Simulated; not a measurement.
## Relaxing manganese (fcc)

All numbers below come from DFT, r2SCAN, plane waves (500 eV) with PAW, scalar-relativistic. (PAW data from PBE, frozen cores regenerated.)

k-point mesh 12×12×9, Fermi-Dirac smearing 0.05 eV, starting moments 3.00, -3.00 μB. Cell and atoms relax.

Starting structure:

```cif
data_structure
_symmetry_space_group_name_H-M 'P 1'
_symmetry_Int_Tables_number 1
_cell_length_a 2.5518
_cell_length_b 2.5518
_cell_length_c 3.6088
_cell_angle_alpha 90.000
_cell_angle_beta 90.000
_cell_angle_gamma 90.000
_cell_volume 23.50
loop_
_atom_site_label
_atom_site_type_symbol
_atom_site_fract_x
_atom_site_fract_y
_atom_site_fract_z
_atom_site_occupancy
Mn1 Mn 0.00000 0.00000 0.00000 1
Mn2 Mn 0.50000 0.50000 0.50000 1
```

Task: What cell does the relaxation end in?

Result: I4/mmm (spin ignored) with a = 3.077 Å, c = 3.160 Å (c/a = 1.027); 14.96 Å³ per atom against 11.75 at the start (27.4 %).

The cell has left the fcc structure type; it ends in I4/mmm.

Task: How much energy does the relaxation gain?

Result: 114.2 meV per atom.

Path of the relaxation (the plane waves are chosen anew near the end, which can shift the energy a little):

```json
{"step": "0", "E − E(final) (meV/atom)": "114.24", "V (Å³/atom)": "11.750", "P (GPa)": "10.53", "max force (eV/Å)": "0.000"}
{"step": "1", "E − E(final) (meV/atom)": "92.52", "V (Å³/atom)": "12.176", "P (GPa)": "5.19", "max force (eV/Å)": "0.000"}
{"step": "2", "E − E(final) (meV/atom)": "78.93", "V (Å³/atom)": "12.659", "P (GPa)": "4.03", "max force (eV/Å)": "0.000"}
{"step": "3", "E − E(final) (meV/atom)": "44.68", "V (Å³/atom)": "14.518", "P (GPa)": "-0.35", "max force (eV/Å)": "0.000"}
{"step": "4", "E − E(final) (meV/atom)": "42.79", "V (Å³/atom)": "14.399", "P (GPa)": "0.20", "max force (eV/Å)": "0.000"}
{"step": "5", "E − E(final) (meV/atom)": "36.97", "V (Å³/atom)": "14.432", "P (GPa)": "1.45", "max force (eV/Å)": "0.000"}
{"step": "6", "E − E(final) (meV/atom)": "22.57", "V (Å³/atom)": "14.873", "P (GPa)": "0.03", "max force (eV/Å)": "0.000"}
{"step": "7", "E − E(final) (meV/atom)": "6.68", "V (Å³/atom)": "15.004", "P (GPa)": "-0.66", "max force (eV/Å)": "0.000"}
{"step": "8", "E − E(final) (meV/atom)": "6.44", "V (Å³/atom)": "14.791", "P (GPa)": "0.50", "max force (eV/Å)": "0.000"}
{"step": "9", "E − E(final) (meV/atom)": "5.17", "V (Å³/atom)": "14.882", "P (GPa)": "0.03", "max force (eV/Å)": "0.000"}
{"step": "10", "E − E(final) (meV/atom)": "5.05", "V (Å³/atom)": "14.874", "P (GPa)": "0.07", "max force (eV/Å)": "0.000"}
{"step": "11", "E − E(final) (meV/atom)": "5.04", "V (Å³/atom)": "14.889", "P (GPa)": "-0.02", "max force (eV/Å)": "0.000"}
{"step": "12", "E − E(final) (meV/atom)": "0.32", "V (Å³/atom)": "14.889", "P (GPa)": "0.30", "max force (eV/Å)": "0.000"}
{"step": "13", "E − E(final) (meV/atom)": "0.20", "V (Å³/atom)": "14.928", "P (GPa)": "0.12", "max force (eV/Å)": "0.000"}
{"step": "14", "E − E(final) (meV/atom)": "0.06", "V (Å³/atom)": "14.964", "P (GPa)": "0.00", "max force (eV/Å)": "0.000"}
{"step": "15", "E − E(final) (meV/atom)": "0.00", "V (Å³/atom)": "14.964", "P (GPa)": "0.00", "max force (eV/Å)": "0.000"}
```

Task: Which magnetic state does it end in?

Result: antiferromagnetic, largest moment 3.84 μB in the atomic sphere; moments 3.84, -3.84 μB.

The r2SCAN relaxation behind this (2 atoms in its input) took 7.1 min of wall time on one thread of Intel Xeon Platinum 8259CL (Skylake/Cascade Lake). Command: `dft run input.yaml --threads 1 --pin off --max-ram 3584MiB --backend cpu --events-out ev --progress --plain --runs-dir out`. The host was shared, so the time is rough. The program was a development build.
